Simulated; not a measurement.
# ThPb3 (AuCu3 type): zero-pressure volume and bulk modulus with r²SCAN + D4

The task here is to estimate one member of a computed series from the others.

Program: an electronic-structure code. Level of theory: DFT r²SCAN + D4, scalar-relativistic, plane waves, PAW. These are calculated values, not measurements.

**The structure to begin with**

Symmetry: Pm-3m, No. 221, cubic system. Conventional cell: a = 4.855 Å, b = 4.855 Å, c = 4.855 Å, α = 90.00°, β = 90.00°, γ = 90.00°. Th (site symmetry m-3m) is surrounded by 12 Pb at 3.43 Å. Pb (site symmetry 4/mmm) has 4 Th at 3.43 Å and 8 Pb at 3.43 Å as nearest neighbours.

As a file:

```
Th Pb
1.0
     4.85500    0.00000    0.00000
     0.00000    4.85500    0.00000
     0.00000    0.00000    4.85500
Th Pb
1 3
Direct
  0.00000 0.00000 0.00000
  0.00000 0.50000 0.50000
  0.50000 0.50000 0.00000
  0.50000 0.00000 0.50000
```

An earlier run on this cell at PBE gave 2.52 GPa at 28.609 Å³/atom (6×6×6 mesh), metallic.

Set-up of the first run:

File input.yaml:

```yaml
crystal:
  lattice:
    - [4.8549982128, 0.0, 0.0]
    - [0.0, 4.8549982128, 0.0]
    - [0.0, 0.0, 4.8549982128]
  atoms:
    - { symbol: Th, position: [0.0, 0.0, 0.0] }
    - { symbol: Pb, position: [0.0, 0.5, 0.5] }
    - { symbol: Pb, position: [0.5, 0.5, 0.0] }
    - { symbol: Pb, position: [0.5, 0.0, 0.5] }
basis:
  ecutwfc: 500
  ecutrho_ratio: 4
kpoints:
  mp_grid: { grid: [6, 6, 6] }
hamiltonian:
  xc: r2scan
  dispersion: d4
scf:
  occupations: { method: gaussian, width: 0.05 }
output:
  forces: true
  stress: true
  eigenvalues: true
```

On the command line:

```
dft run input.yaml --threads 4 --pin off --max-ram 6144MiB --backend cpu --events-out ev --progress --plain --runs-dir out
```

Steps of the session up to this table: At the given cell; Stepping to 28.752 Å³/atom; Stepping to 28.929 Å³/atom; Volume × 0.98 of the new zero; Volume × 1.02 of the new zero; Volume × 0.96 of the new zero; Volume × 1.04 of the new zero.

One table of the session follows, with a row left open; its other results are not shown here.

It belongs to the step «Energy and pressure against volume». 

| volume (Å³/atom) | energy (meV/atom) | pressure (GPa) |
| --- | --- | --- |
| 27.772 | 10.14 | 2.93 |
| 28.351 | 2.46 | 1.38 |
| 28.929 | 0.00 | 0.00 |
| 29.508 | ? | ? |
| 30.087 | 8.75 | -2.35 |

**Question.** Estimate the row for volume (Å³/atom) = 29.508.

Worked estimate for «energy (meV/atom)». A straight line through the neighbours (28.929, 0.00) and (30.087, 8.75) gives 0.00 + (8.75 − 0.00) × (29.508 − 28.929) / (30.087 − 28.929) = 4.38; a parabola fitted to 3 rows on both sides gives 2.09.

The run gave: energy (meV/atom): 2.25; pressure (GPa): -1.24. In «energy (meV/atom)» the line misses by +2.13 and the parabola by -0.16.

Run times: 8 of the runs behind this (inputs of 4 atoms) took 1.4 to 4.1 s of wall time each (median 3.5 s), on 4 threads of Arm Neoverse V1. Of these: PBE single point, 1.4 s. The hosts were shared, so the times are rough. The program was a development build.
